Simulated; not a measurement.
**H started on a N site in rocksalt YN, 64 atoms, charge 0**

All numbers come from an electronic-structure code (PAW, plane waves, no spin–orbit coupling) at the single k point (¼, ¼, ¼) without its symmetry partners. The atoms were relaxed with PBEsol in a fixed cell; other functionals are single points on those atoms unless said otherwise. The valence top and gap of the host come from its small cell on a dense mesh, with the band extrema sought between the mesh points, lined up by the mean potential, PBEsol gap 0.07 eV, r²SCAN gap 0.54 eV.

Cell: a = 9.713 Å, b = 9.713 Å, c = 9.713 Å, α = 90.00°, β = 90.00°, γ = 90.00°.

Nearest atoms after relaxation, from the placed atom (for vacancies from the middle of the vacant sites): Y at 2.54 Å, Y at 2.54 Å, Y at 2.54 Å, Y at 2.54 Å, Y at 2.54 Å, Y at 2.55 Å, N at 3.39 Å, N at 3.39 Å.

Chemical potentials μ are those of reference phases of the elements at zero temperature by the same functional (the usual solids, diamond for C, grey Sn, and the molecules H2, N2, O2, F2, Cl2, Br2 and S8).

| functional | E(defect) − E(host) − Σ nμ + q·E_VBM (eV) | monopole (eV) | alignment (eV) | formation energy at E_F = VBM (eV) | moment (μB) | wall time, shared host |
| --- | --- | --- | --- | --- | --- | --- |
| PBEsol | 2.32 | 0.00 | 0.00 | 2.32 | 0 (no spin) | 16 s on NVIDIA H100 (relaxation) |

(1) Estimate the formation energy and moment that r²SCAN gives on these atoms.

The runs had no spin polarisation though PBEsol leaves holes or close levels at the Fermi level; a state of higher spin may be lower.

All elements are taken at their own reference at once; growth conditions shift these energies, within the limits that competing phases set.

One k point and a cell of this size can leave errors of several tenths of an eV in such numbers.

Answers

(1) 3.00 eV at E_F = VBM, moment 0 (no spin).
